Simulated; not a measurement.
# Mg₃ZnO₄: from a guess to a relaxed structure

These are results of an electronic-structure code, DFT PBE, scalar-relativistic, plane waves, PAW, not measurements. Cutoff 420 eV, Gaussian smearing, Γ-centred meshes. Cell and atoms relax first on a coarse mesh, the cell is then made exact in the group found at 0.06 to 0.08 Å, and last on a converged mesh; the steps can't lower the symmetry of their start. No spin polarisation.

The guess for Mg₃ZnO₄ was made by a generator: species swapped into a database cell of MnNi3O4 (Cmmm, No. 65), with Zn on the Mn sites and Mg on the Ni sites. The dimensions are guesses.

```cif
data_structure
_symmetry_space_group_name_H-M 'P 1'
_symmetry_Int_Tables_number 1
_cell_length_a 5.7039
_cell_length_b 5.7039
_cell_length_c 3.3148
_cell_angle_alpha 90.000
_cell_angle_beta 90.000
_cell_angle_gamma 109.581
_cell_volume 101.61
loop_
_atom_site_label
_atom_site_type_symbol
_atom_site_fract_x
_atom_site_fract_y
_atom_site_fract_z
_atom_site_occupancy
Mg1 Mg 0.00000 0.50000 0.50000 1
Mg2 Mg 0.50000 0.00000 0.50000 1
Mg3 Mg 0.00000 0.00000 0.00000 1
Zn1 Zn 0.50000 0.50000 0.00000 1
O1 O 0.24443 0.75557 0.00000 1
O2 O 0.75991 0.75991 0.50000 1
O3 O 0.24009 0.24009 0.50000 1
O4 O 0.75557 0.24443 0.00000 1
```

Formation energies are uncorrected and refer to the elements' standard structures at the same level (O₂ as a molecule).

Question: Which structure results?

Answer: The symmetry stays Cmmm (No. 65). The volume per atom shrinks by 23.2 %, from 12.7 to 9.8 Å³. The shortest distance goes from 2.28 Å (Mg–O) to 2.11 Å (Mg–O). Conventional cell: a = 6.039 Å, b = 8.544 Å, c = 3.025 Å. Mg on a site of symmetry 2/m is surrounded by 6 O at 2.14 Å; Mg on a site of symmetry mmm is surrounded by 6 O at 2.11 Å; Zn is surrounded by 6 O at 2.16 Å; O on a site of symmetry m2m has 5 Mg at 2.11–2.14 Å and 1 Zn at 2.16 Å; O on a site of symmetry 2mm has 4 Mg at 2.11–2.14 Å and 2 Zn at 2.16 Å.

```xyz
8
Lattice="3.0195 -4.2722 0.0000 3.0195 4.2722 0.0000 0.0000 0.0000 3.0252" Properties=species:S:1:pos:R:3 pbc="T T T"
Mg    1.5097    2.1361    1.5126
Mg    1.5097   -2.1361    1.5126
Mg    0.0000    0.0000    0.0000
Zn    3.0195    0.0000    0.0000
O     3.0195    2.1617    0.0000
O     4.5621    0.0000    1.5126
O     1.4769    0.0000    1.5126
O     3.0195   -2.1617    0.0000
```

Question: Give its energy and gap.

Answer: The energy over the elements is −2.335 eV/atom and the gap on the 6×6×8 mesh of the 8-atom cell is 3.18 eV.

A negative formation energy is needed for stability but isn't enough: competing phases decide.

The last run used Gaussian smearing of 0.02 eV. Kohn–Sham gaps at this level usually fall short of measured ones. A structure relaxed within its symmetry needn't be a true minimum.

Time and hardware: of two of the runs behind this (PBE cell relaxation; inputs of 8 atoms), the shorter needed 18 s of wall time and the longer 72 s, on one thread of Intel Xeon at 2.7 GHz. Launch command: `dft run input.yaml --threads 1 --pin off --max-ram 2560MiB --backend cpu --events-out ev --progress --plain --runs-dir out`. The hosts were shared with other jobs. The program was a development build.
